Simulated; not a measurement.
The calculation used DFT PBE, scalar-relativistic, plane waves, PAW. All cells share a 420 eV cutoff and Γ-centred k meshes spaced at most about 0.3 Å⁻¹ (about 0.25 or finer for metals, 2π included). No spin polarisation.

All energies are static (0 K, no zero-point motion).

Compare these two cells of TeS₂F₂, each relaxed at this level.

1. Space group P-3m1 (No. 164), trigonal, a = 3.934 Å, c = 7.212 Å. Around Te lie 6 S at 2.66 Å and 6 F at 3.03 Å; S is surrounded by 3 F at 2.35 Å and 3 Te at 2.66 Å; around F lie 3 S at 2.35 Å and 3 Te at 3.03 Å (long contacts).

2. Space group P4/mmm (No. 123), tetragonal, a = 3.865 Å, c = 5.379 Å. Te has 8 S at 2.94 Å and 8 F at 3.31 Å; S has 1 S at 2.16 Å, 4 F at 2.52 Å and 4 Te at 2.94 Å; F is surrounded by 4 S at 2.52 Å, 4 F at 2.73 Å and 4 Te at 3.31 Å (long contacts).

Question: Which is lower in energy, and by how much?

Answer: Cell 1 is lower, by 0.31 eV/atom. Cell 1 has space group P-3m1 (No. 164), 19.3 Å³/atom and no gap on its mesh; cell 2 has space group P4/mmm (No. 123), 16.1 Å³/atom and no gap. The shortest distance is 2.35 Å (S–F) in cell 1 and 2.16 Å (S–S) in cell 2. Cell 2 holds S–S pairs (shortest 2.16 Å); in cell 1 the shortest S–S distance is 3.59 Å. Both come from invented guesses. The lowest form computed isn't among them: it has space group P6/mmm (No. 191), 25.7 Å³/atom and lies 30 meV/atom below the best shown.

Weakly bound directions are ill-defined at this level, which has no dispersion term (P-3m1, P4/mmm), and this can change margins and order among such cells. These runs have no spin–orbit coupling, which can matter for Te. Cells relaxed within their symmetry can be saddle points. Some structure types and database cells were kept out of the candidates from the start, so a known form may be missing.
